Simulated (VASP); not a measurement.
Crystal: TlS.

```xyz
2
Lattice="0.0000 2.9287 2.9287 2.9287 0.0000 2.9287 2.9287 2.9287 0.0000" Properties=species:S:1:pos:R:3 pbc="T T T"
Tl    0.0000    0.0000    0.0000
S     2.9287    2.9287    2.9287
```

The cell was built by a generator and needn't be a form met in nature.

| Quantity | Value |
| --- | --- |
| Program | VASP 6.6.1 |
| Task | relaxation of cell and atoms |
| Functional | LDA |
| Potentials or basis | VASP PAW LDA potentials, release 64 (Tl_d, S) |
| Cutoff | 600 eV |
| k mesh | 6 × 6 × 6 |
| Occupations | fermi-dirac, width 0.05 eV |
| Spin | spin-orbit coupling, no magnetisation |

At the start: pressure -5.1 GPa; volume 25.12 Å³/atom.

Task: Where does the relaxation end?

Result: Over 3 steps the energy falls by 42.5 meV/atom and the volume is 22.72 Å³/atom (-9.6 %); space group Fm-3m (No. 225, to 0.05 Å).

Step by step:
```tsv
step	energy change (eV)	largest force (eV/Å)	pressure (GPa)	volume (Å³)
1	0.0000	0.0000	-5.12	50.24
2	-0.0819	0.0000	1.26	44.63
3	-0.0851	0.0000	0.02	45.43
```

Final structure:
```yaml
crystal:
  lattice:
    - [0.00000, 2.83215, 2.83215]
    - [2.83215, 0.00000, 2.83215]
    - [2.83215, 2.83215, 0.00000]
  atoms:
    - { symbol: Tl, position: [0.00000, 0.00000, 0.00000] }
    - { symbol: S, position: [0.50000, 0.50000, 0.50000] }
```

Run time: the LDA cell relaxation with spin-orbit coupling behind this (2 atoms in its input) took 2.3 min (wall time) on one MPI rank of Intel Xeon Platinum 8488C (Sapphire Rapids). Launch command: `mpirun -np 1 vasp_ncl > vasp.out`. The host was shared with other jobs.
